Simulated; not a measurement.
ZnSnN₂ as one 8-atom ordering (I4_1/amd) on the rocksalt lattice at its r2SCAN geometry, run at 2 levels of theory. No spin polarisation and no zero-point or thermal motion; the cell was built from a prototype and may be hypothetical.

The r2SCAN input:
```yaml
crystal:
  lattice:
    - [-2.1938439833, 2.1938439833, 4.6839414108]
    - [2.1938439833, -2.1938439833, 4.6839414108]
    - [2.1938439833, 2.1938439833, -4.6839414108]
  atoms:
    - { symbol: Zn, position: [0.75, 0.25, 0.5] }
    - { symbol: "N", position: [0.482531119, -0.017468881, 0.5] }
    - { symbol: Zn, position: [0.0, 0.0, 0.0] }
    - { symbol: "N", position: [0.732531119, 0.732531119, 0.0] }
    - { symbol: Sn, position: [0.25, 0.75, 0.5] }
    - { symbol: "N", position: [0.017468881, 0.517468881, 0.5] }
    - { symbol: Sn, position: [0.5, 0.5, 0.0] }
    - { symbol: "N", position: [0.267468881, 0.267468881, 0.0] }
kpoints:
  mp_grid: { grid: [8, 8, 8] }
  band_path:
    path:
      - [0.0, 0.0, 0.0]
      - [0.0, 0.0, 0.5]
      - [0.25, 0.25, 0.25]
      - [0.0, 0.5, 0.0]
      - [0.5, 0.5, -0.5]
      - [0.3048439314, 0.6951560686, -0.3048439314]
      - [-0.3048439314, 0.3048439314, 0.3048439314]
      - [-0.1096878628, 0.1096878628, 0.5]
      - [0.5, 0.5, -0.1096878628]
    npoints: 1
hamiltonian:
  xc: r2scan
scf:
  occupations: { method: fermi_dirac, width: 0.02 }
  n_extra_bands: 6
output:
  forces: true
  stress: true
  eigenvalues: true
```

Main results, then, where recorded, the levels near the gap in eV from the Fermi energy (columns number the bands from 0), one row a point of the path (Γ, X, P, N, M, S, S₀, R, G):
```
Crystal: 8 atoms, lattice volume = 90.174 Å³
Symmetry: 16 space group operations
Space group: I41/amd (ITA 141)
```
```
Basis set: ecut = 500 eV, 2273 PW (Γ)
k-points: 59 of 512
SCF converged after 8 iterations
Free energy (F): -20266.702214 eV
Fermi energy:    13.383970 eV
--- Forces (eV/Å), atoms counted from 1 ---
  atom   1  Zn      0.00000      0.00000      0.00000
  atom   2  N       0.00000      0.00000    -0.00078
  atom   3  Zn      0.00000      0.00000      0.00000
  atom   4  N       0.00000      0.00000    -0.00078
  atom   5  Sn      0.00000      0.00000      0.00000
  atom   6  N       0.00000      0.00000      0.00078
  atom   7  Sn      0.00000      0.00000      0.00000
  atom   8  N       0.00000      0.00000      0.00078
--- Stress (GPa, compression-positive) ---
        0.014978       0.000000       0.000000
        0.000000       0.014978       0.000000
        0.000000       0.000000      -0.028911
  P = ⅓ Tr σ = 0.0003 GPa (0.003 kbar)
```
```tsv
band_32	band_33	band_34	band_35	band_36	band_37	band_38
-3.229	-1.804	-1.804	-1.613	0.374	1.577	3.807
-1.150	-1.150	-0.326	-0.326	3.611	3.611	5.621
-1.419	-1.419	-0.257	-0.257	4.552	4.552	4.690
-2.949	-2.249	-1.776	-1.602	3.710	4.119	4.878
-2.669	-2.669	-2.457	-2.457	0.233	0.233	3.690
-3.038	-3.035	-1.266	-1.207	2.846	3.404	5.232
-3.038	-3.035	-1.266	-1.207	2.846	3.404	5.232
-1.235	-1.235	-0.576	-0.576	3.753	3.753	5.126
-1.235	-1.235	-0.576	-0.576	3.753	3.753	5.126
```

With r2SCAN the valence top lies at P and the conduction bottom at M, 0.49 eV higher; the smallest vertical gap, at Γ, is 1.99 eV.

Task: Another run on the same cell gave
```
Basis set: ecut = 420 eV, 1767 PW (Γ)
k-points: 30 of 216
hybrid outer 1: dexx = +4.763e-2 eV, tail = 1.85e-4 eV
hybrid outer 2: dexx = +4.302e-6 eV, tail = 7.92e-8 eV, Δε = 4.01e-3 eV, ΔF = 3.25e-3 eV/Å
hybrid SCF converged: 2 outer / 17 inner (+8 warm-up)
Free energy (F): -20227.813140 eV
Fermi energy:    13.127436 eV
--- Forces (eV/Å), atoms counted from 1 ---
  atom   1  Zn      0.00000      0.00000      0.00000
  atom   2  N       0.00000      0.00000    -0.10779
  atom   3  Zn      0.00000      0.00000      0.00000
  atom   4  N       0.00000      0.00000    -0.10779
  atom   5  Sn      0.00000      0.00000      0.00000
  atom   6  N       0.00000      0.00000      0.10779
  atom   7  Sn      0.00000      0.00000      0.00000
  atom   8  N       0.00000      0.00000      0.10779
--- Stress (GPa, compression-positive) ---
       -1.242032       0.000000       0.000000
        0.000000      -1.242032       0.000000
        0.000000       0.000000      -1.978718
  P = ⅓ Tr σ = -1.4876 GPa (-14.876 kbar)
```
```tsv
band_32	band_33	band_34	band_35	band_36	band_37	band_38
-3.644	-2.092	-2.092	-1.875	0.756	2.054	4.399
-1.457	-1.457	-0.716	-0.716	3.900	3.900	5.999
-1.681	-1.681	-0.641	-0.641	4.909	4.909	5.033
-3.485	-2.607	-2.132	-1.877	4.178	4.671	5.487
-3.036	-3.036	-2.828	-2.828	0.625	0.625	4.282
-3.463	-3.430	-1.565	-1.525	3.328	3.896	5.755
-3.463	-3.430	-1.565	-1.525	3.328	3.896	5.755
-1.534	-1.534	-0.965	-0.965	4.064	4.064	5.722
-1.534	-1.534	-0.965	-0.965	4.064	4.064	5.722
```
Which level of theory and mesh gave it?

Result: It is HSE06, judged by the exchange loop and the size of the gap (a near hybrid could fit too), on 6×6×6; the blocks that differ from the first input, but for the band path:
```yaml
kpoints:
  mp_grid: { grid: [6, 6, 6] }
hamiltonian:
  xc: hse06
```
The HSE06 gap is indirect, 1.27 eV (P to M), below the direct gap of 2.63 eV at Γ. With the atoms held, the mean pressure is -1.5 GPa (compression positive). The stress of a hybrid is loosely converged here.

Small level splittings and stresses of the hybrids carry the error of their coarser meshes.

Totals of different functionals can't be compared.

No spin-orbit coupling is included; it can move band edges with weight on the heavy atoms by tenths of an eV.

Time and hardware: 4 of the runs behind this (inputs of 8 atoms) took 8.7 to 65 s of wall time each, on 2 threads (processor not recorded). For example: r2SCAN single point, 14 s; r2SCAN relaxation, 56 s. Launch command: `dft run input.yaml --threads 2 --pin off --max-ram 18432MiB --backend cpu --events-out ev --progress --plain --runs-dir out`. Each time covers all that its run computed. The program was a development build.
